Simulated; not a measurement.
# SnCl2 (P-3m1) at 2 levels of theory

One geometry, relaxed with PBE+D3(BJ); plane waves with PAW potentials, scalar-relativistic. No spin polarisation. Gaps are the least over mesh and band path; pressure is positive in compression.

```
CELL_PARAMETERS angstrom
4.24851 0.00000 0.00000
-2.12425 3.67931 0.00000
0.00000 0.00000 5.78597
ATOMIC_POSITIONS crystal
Sn 0.00000 0.00000 0.50000
Cl 0.33333 0.66667 0.75814
Cl 0.66667 0.33333 0.24186
```

```
     level  cutoff (eV)  k mesh  gap (eV)  pressure (GPa)
PBE+D3(BJ)          420   9×9×6      2.08             0.0
```

Problem. What comes out on the same cell with r2SCAN?

Solution.
```
 level  cutoff (eV)  k mesh  gap (eV)  pressure (GPa)
r2SCAN          500   9×9×6      2.34             0.2
```

The cell holds layers, chains or molecules whose binding is poorly described in rows without D3.

The structure comes from a generated guess; another structure or a mixture of phases may lie lower.

Run times: 3 of the runs behind this (inputs of 3 atoms) took 40 to 79 s of wall time each, on one thread of Intel Xeon Platinum 8259CL (Skylake/Cascade Lake). The hosts were shared with other jobs. The program was a development build.
